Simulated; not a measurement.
Level of theory: DFT PBE, scalar-relativistic, plane waves, PAW. All cells share a 420 eV cutoff and Γ-centred k meshes spaced at most about 0.3 Å⁻¹ (about 0.25 or finer for metals, 2π included). No spin polarisation.

These are static total energies at zero pressure.

Question: Order these relaxed structures of Na₂ZnCu₄ by energy, lowest first, with the energy over the lowest of them.
A.

```
CELL_PARAMETERS angstrom
5.11942 0.00000 0.00000
-2.55971 4.43355 0.00000
0.00000 0.00000 5.00048
ATOMIC_POSITIONS crystal
Na 0.33333 0.66667 0.00000
Na 0.66667 0.33333 0.00000
Zn 0.00000 0.00000 0.00000
Cu 0.50000 0.00000 0.50000
Cu 0.00000 0.50000 0.50000
Cu 0.50000 0.50000 0.50000
Cu 0.00000 0.00000 0.50000
```

B.

```
CELL_PARAMETERS angstrom
4.23290 0.00000 0.00000
-2.11645 3.66580 0.00000
0.00000 0.00000 9.54692
ATOMIC_POSITIONS crystal
Na 0.00000 0.00000 0.80332
Na 0.00000 0.00000 0.19668
Zn 0.00000 0.00000 0.50000
Cu 0.33333 0.66667 0.50000
Cu 0.66667 0.33333 0.50000
Cu 0.33333 0.66667 0.00000
Cu 0.66667 0.33333 0.00000
```

C.

```
CELL_PARAMETERS angstrom
5.11718 0.00000 0.00000
-2.55859 4.43161 0.00000
0.00000 0.00000 5.03644
ATOMIC_POSITIONS crystal
Na 0.33333 0.66667 0.00000
Na 0.66667 0.33333 0.00000
Zn 0.00000 0.00000 0.50000
Cu 0.50000 0.00000 0.50000
Cu 0.00000 0.50000 0.50000
Cu 0.50000 0.50000 0.50000
Cu 0.00000 0.00000 0.00000
```

D.

```
CELL_PARAMETERS angstrom
4.23400 0.00000 0.00000
0.00000 4.23400 0.00000
0.00000 0.00000 6.73210
ATOMIC_POSITIONS crystal
Na 0.50000 0.00000 0.76835
Na 0.00000 0.50000 0.23165
Zn 0.50000 0.50000 0.00000
Cu 0.50000 0.00000 0.28230
Cu 0.00000 0.50000 0.71770
Cu 0.50000 0.50000 0.50000
Cu 0.00000 0.00000 0.50000
```

Answer: A (0 meV/atom), C (10 meV/atom), B (47 meV/atom), D (132 meV/atom). Forms: A P6/mmm; C P6/mmm; B P6/mmm; D P-4m2. Counting all near atoms (those within 1.25 times the shortest distance at each site; a plus sign parts nearer from farther groups; a slash parts the counts of unlike sites): A has Na 12, Zn 2+6, Cu 8/6+4; C has Na 12, Zn 8, Cu 2+6/6+4; B has Na 7, Zn 6+2, Cu 3/6; D has Na 11, Zn 8, Cu 4+6/12. All come from invented guesses. The lowest form computed isn't among them: it has space group P6/mmm (No. 191), 21.6 Å³/atom and lies 47 meV/atom below the best shown. Even the lowest of the cells shown lies +0.19 eV/atom against the elements.

For metals, differences of a few meV/atom aren't resolved. Cells relaxed within their symmetry can be saddle points. Some types were kept out of the candidates beforehand, so the set may lack a known form.
